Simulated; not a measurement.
NaZrGaH: reading a single point

```
H Na Zr Ga
1.0
     2.01890    3.49684    0.00000
    -2.01890    3.49684    0.00000
     0.00000    0.00000    4.76979
H Na Zr Ga
1 1 1 1
Direct
  0.66670 0.66660 0.90670
  0.33330 0.33340 0.43520
  0.00000 0.00000 0.00000
  0.66670 0.66660 0.55670
```

Level: PBE, no spin polarisation; 420 eV; 10×10×7 Γ-centred mesh; fermi-dirac occupations (width 0.0211 eV); the program, fixed geometry.

Is it stable against the elements?

0.63 eV an atom against the elements' usual phases (free molecules for gases, crystals otherwise, with no correction for O₂ or N₂), so at this geometry it isn't bound against them. Relaxing would lower it.

Where is the largest force?

The largest is on H1: 1.21 eV/Å, components (0.00, 0.00, 1.21). It makes 180° with the line to a nearest neighbour, Ga4 at 1.67 Å, pointing away from it.

Describe some of the short contacts.

H–Ga at 1.67 Å: least valence density 0.58 e/Å³ and ELF 0.45 there. Zr–H at 2.37 Å: least valence density 0.19 e/Å³ and ELF 0.18 there. Na–Ga at 2.40 Å: least valence density 0.19 e/Å³ and ELF 0.09 there. Both are smooth PAW fields, read partly inside the augmentation spheres.

What happens at the Fermi level?

It is a metal, with about 3.3 states/eV a cell as the mean within 0.25 eV of the Fermi level, mostly Zr d (71 %) and Ga p (21 %).

Is the cell too large or too small?

The pressure is 3.2 GPa (compression positive), so with the atoms held at these fractions the cell would first expand; the forces are large, so a full relaxation may end otherwise. The principal stresses -1.7, 5.6, 5.6 GPa differ, so its shape would change too.

Origin: a known structure type with other elements, at an estimated volume, so it need not be a known compound.

Cost: the run behind this (4 atoms in its input) took 44 s (wall time) on one thread (processor not recorded). The program was a development build.
